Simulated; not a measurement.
# Relaxation of RuN, rocksalt type, part 2 of 2

The start is RuN, rocksalt type, a known structure type filled with other elements, at an estimated volume. Where does it settle when we relax cell and atoms, and what is it like there?

DFT, PBE, collinear spin, plane waves, PAW. Relaxing cell and atoms.

## (7) Summary of results

The summary covers parts 1 to 2.

```
                                                 quantity                                                                      value
                                                    moves                                                                         11
                                            energy gained                                                              83.0 meV/atom
                                             largest move                                                                     0.00 Å
                     space group (0.01 Å), before / after                                                               Fm-3m / R-3m
                                                     cell  a = 4.658 Å, b = 4.658 Å, c = 4.658 Å, α = 40.81°, β = 40.81°, γ = 40.81°
                                                   volume                                                      9.74 Å³/atom (+0.4 %)
                                      pressure at the end                                                                   0.00 GPa
           formation energy (elements from separate runs)                                                               0.84 eV/atom
                                                character                                                                      metal
density of states, mean within 0.25 eV of the Fermi level                                                          4 per eV per cell
                                            Bader charges                                                        Ru +1.08, N -1.08 e
                                                  moments                                                                       none
```

**Reading.** The volume grew by 0.4 %, and the atoms end where they began within the cell; the energy fell by 83.0 meV per atom. Within 0.01 Å the space group went from Fm-3m to R-3m. The cell is metallic; within 0.25 eV of the Fermi level the density of states averages 4 per eV per cell, mostly Ru d (77 %) and N p (20 %). Set against separate runs on the elements (Ru hcp, N2 molecule), it forms at 0.84 eV per atom, so at this geometry it is not bound against them. By Bader's partition Ru gives up most (+1.08 e) and N takes most (-1.08 e).

Keep in mind: the k mesh is coarse for a cell without a gap.

Time and hardware: the run behind this (4 atoms in its input) took 76 s of wall time on 2 threads of Arm Neoverse V1, with a peak memory of 0.41 GiB. The command was `dft run input.yaml --threads 2 --pin off --max-ram 4096MiB --backend cpu --events-out ev --progress --plain --runs-dir out`. The host was shared, and the program was a development build.
